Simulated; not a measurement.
Computed with DFT PBE, scalar-relativistic, plane waves, PAW. All cells share a 420 eV cutoff and Γ-centred k meshes spaced at most about 0.3 Å⁻¹ (about 0.25 or finer for metals, 2π included). No spin polarisation.

Energies over the elements count from the elements' standard structures at the same level, with no fitted energy shifts.

Temperature and zero-point effects are left out. Only the structures computed here compete, so a lower one can exist. Spin–orbit coupling, which can matter for Au and Pt, is left out. Kohn–Sham gaps at this level usually fall short of measured ones. The reference form of Se is held partly by dispersion forces, which this level lacks.

A search for PtAu2Se4 gave 4 distinct relaxed structures. Coordination counts Se atoms around Au and Pt (those within 1.25 times the shortest such distance or 1.15 times the sum of covalent radii; the shortest distance is added where it is long for a bond). Cells relaxed within their symmetry can be saddle points.

Q: Which structure of PtAu2Se4 came out lowest?

A: The one with space group P2/m (No. 10), reached from: a relaxed cell, shaken at random and relaxed again. It has a = 7.121 Å, b = 3.765 Å, c = 7.235 Å, β = 105.8°, 26.7 Å³/atom, a gap of 0.08 eV on the mesh. Pt is surrounded by 6 Se at 2.52–2.54 Å; around Se on its first site lie 1 Pt at 2.52 Å and 2 Au at 2.54 Å; Se on its second site is surrounded by 1 Au at 2.46 Å and 2 Pt at 2.54 Å; Au on its first site is surrounded by 2 Se at 2.46 Å; 1 more site not described. Its energy over the elements is −0.220 eV/atom. Whether it is stable depends on the other phases of the system, which aren't compared here. An observed structure of this formula, if there is one, may be missing.

```
CELL_PARAMETERS angstrom
7.12058 0.00000 0.00000
0.00000 3.76533 0.00000
-1.96764 0.00000 6.96224
ATOMIC_POSITIONS crystal
Pt 0.00000 0.00000 0.00000
Se 0.15460 0.00000 0.72544
Se 0.76997 0.50000 0.84793
Se 0.23003 0.50000 0.15207
Se 0.84540 0.00000 0.27456
Au 0.50000 0.50000 0.00000
Au 0.00000 0.50000 0.50000
```

Q: How much higher is the Cmmm structure with 23.5 Å³/atom and coordination Pt 6, Au 6 (reached from: MnCu2Cl4 type (Amm2), changed on relaxing)?

A: 77 meV/atom. It has no gap on its mesh.

Q: How much higher is the P4/mmm structure with 22.9 Å³/atom and coordination Pt 4, Au 8 from 3.0 Å (reached from: Tl2PdCl4 type (P4/mmm))?

A: 290 meV/atom. It has no gap on its mesh.

Some types were kept out of the candidates beforehand, so the set may lack a known form.
